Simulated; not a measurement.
# CaSnO3: the cost of one run

Computed with an electronic-structure code (DFT PBE+D3(BJ), scalar-relativistic, plane waves, PAW, unless a step's input says otherwise).

7 further runs of the same task are left out: 7 set aside as unsound or not needed.

**1. The system as given**

Symmetry: Pm-3m, No. 221, cubic system. The conventional cell has a = 3.800 Å, b = 3.800 Å, c = 3.800 Å, α = 90.00°, β = 90.00°, γ = 90.00°. Around Ca (site symmetry m-3m) lie 6 O at 1.90 Å. Around Sn (site symmetry m-3m) lie 12 O at 2.69 Å. O (site symmetry 4/mmm) is surrounded by 2 Ca at 1.90 Å and 4 Sn at 2.69 Å.

Coordinates:

```cif
data_structure
_symmetry_space_group_name_H-M 'P 1'
_symmetry_Int_Tables_number 1
_cell_length_a 3.8000
_cell_length_b 3.8000
_cell_length_c 3.8000
_cell_angle_alpha 90.000
_cell_angle_beta 90.000
_cell_angle_gamma 90.000
_cell_volume 54.87
loop_
_atom_site_label
_atom_site_type_symbol
_atom_site_fract_x
_atom_site_fract_y
_atom_site_fract_z
_atom_site_occupancy
Ca1 Ca 0.50000 0.50000 0.50000 1
Sn1 Sn 0.00000 0.00000 0.00000 1
O1 O 0.00000 0.50000 0.50000 1
O2 O 0.50000 0.00000 0.50000 1
O3 O 0.50000 0.50000 0.00000 1
```

The structure comes from the Crystallography Open Database.

(A quick probe on a coarse mesh, which set the mesh and smearing, is not shown.)

**3. Rough relaxation on the coarse mesh**

input.yaml reads:

```yaml
crystal:
  lattice:
    - [3.8, 0.0, 0.0]
    - [0.0, 3.8, 0.0]
    - [0.0, 0.0, 3.8]
  atoms:
    - { symbol: Ca, position: [0.5, 0.5, 0.5] }
    - { symbol: Sn, position: [0.0, 0.0, 0.0] }
    - { symbol: O, position: [0.0, 0.5, 0.5] }
    - { symbol: O, position: [0.5, 0.0, 0.5] }
    - { symbol: O, position: [0.5, 0.5, 0.0] }
basis:
  ecutwfc: 420
kpoints:
  mp_grid: { grid: [6, 6, 6] }
hamiltonian:
  xc: pbe
  dispersion: d3bj
scf:
  occupations: { method: gaussian, width: 0.1 }
output:
  forces: true
  stress: true
  eigenvalues: true
relax:
  adjacent_minimum: "off"
  f_tol: 0.05
  max_steps: 70
  cell: { stress_tol: 0.5 }
```

Launch:

```
> dft run input.yaml --threads 2 --pin off --max-ram 5120MiB --backend cpu --events-out ev --progress --plain --runs-dir out
```

Q: Estimate wall time and peak memory on 2 threads of INTEL XEON PLATINUM 8581C at 2.30GHz (Emerald Rapids), shared host.

About 6.5 s, with a peak of 0.44 GiB.
